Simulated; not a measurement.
## From formation energies to a reaction energy: Be3Te2Se

Computed with an electronic-structure code, DFT PBE, scalar-relativistic, plane waves, PAW. All cells share a 420 eV cutoff and Γ-centred k meshes spaced about 0.3 Å⁻¹ or finer (0.25 for metals, 2π included). No spin polarisation.

Formation energies are uncorrected and refer to the elements' standard structures at the same level.

Temperature and zero-point effects are left out. Spin–orbit coupling, which can matter for Te, is left out. The reference forms of Se and Te are held partly by dispersion forces, which this level lacks.

A trial structure of Be3Te2Se (reached from: a cell proposed by chemical analogy; relaxed: space group Imm2 (No. 44), a = 3.897 Å, b = 11.679 Å, c = 5.496 Å) has a formation energy of -0.482 eV/atom. At its composition the lowest mixture among the elements and 4 reference phases computed alike (others may be missing) consists of these:

```
       phase  source  ΔE_f (eV/atom)
BeSe (F-43m)     COD          -0.797
BeTe (F-43m)     COD          -0.361
```

**Question.** Write the balanced decomposition and find its energy per atom, per formula unit and per mole of formula units.

**Answer.** Balancing Be, Te and Se gives Be3Te2Se → BeSe + 2 BeTe. The left side holds 6 atoms, and the products take 2/6 (BeSe) and 4/6 (BeTe) of them. The mixture therefore lies at 2/6 × (-0.797) + 4/6 × (-0.361) = -0.506 eV/atom. The reaction energy is -0.506 − (-0.482) = -0.024 eV/atom. Times 6 atoms that is -0.144 eV per Be3Te2Se, and times 96.485 it is -14 kJ per mole of Be3Te2Se. Decomposition is downhill, so the trial structure is unstable against this mixture. A margin this small is within the errors of the functional.
